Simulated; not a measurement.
## Structure relaxation of Hf₃Te

Computed with DFT PBE, scalar-relativistic, plane waves, PAW. Cutoff 420 eV, Γ-centred k mesh, Gaussian smearing, no spin polarisation in the final step.

Hf₃Te was placed on the Cu3Au (L1_2) structure type (Pm-3m, No. 221), with Te in place of Au, Hf in place of Cu, at a guessed volume.

```
Hf Te
1.0
     4.47332    0.00000    0.00000
     0.00000    4.47332    0.00000
     0.00000    0.00000    4.47332
Hf Te
3 1
Direct
  0.00000 0.50000 0.50000
  0.50000 0.00000 0.50000
  0.50000 0.50000 0.00000
  0.00000 0.00000 0.00000
```

Cell and atoms relax at zero pressure; the relaxation can't lower the symmetry of the start.

Energies over the elements count from the elements' standard structures at the same level, with no empirical corrections.

Q: Which crystal results?

A: It keeps Pm-3m (No. 221). The result has the Cu3Au (L1_2) structure. Conventional cell: a = 4.429 Å. Hf is coordinated by 4 Te at 3.13 Å and 8 Hf at 3.13 Å; Te has 12 Hf at 3.13 Å.

```
Hf Te
1.0
     4.42898    0.00000    0.00000
     0.00000    4.42898    0.00000
     0.00000    0.00000    4.42898
Hf Te
3 1
Direct
  0.00000 0.50000 0.50000
  0.50000 0.00000 0.50000
  0.50000 0.50000 0.00000
  0.00000 0.00000 0.00000
```

Q: What are its volume, energy, density and gap?

A: The volume per atom is 21.72 Å³, the density is 12.67 g/cm³ and the energy over the elements is -0.13 eV/atom. The gap on the 10×10×10 mesh is 0 eV (a metal).

The final run used a 10×10×10 mesh on its 4-atom cell and 0.10 eV smearing. The k mesh leaves about 4 meV/atom of noise in metals. Spin–orbit coupling is left out. Symmetry constrained the relaxation, so the result can be a saddle point.

Cost: 4 timed runs behind this (inputs of 2 to 4 atoms) needed 5.7 s to 2.5 min of wall time each, on one thread (processor not recorded). Of these: PBE single point, 5.7 s; PBE cell relaxation, 2.5 min. Launch command of the longest: `dft run input.yaml --threads 1 --pin off --max-ram 2560MiB --backend cpu --events-out ev --progress --plain --runs-dir out`. This isn't a like-for-like benchmark. The program was a development build.
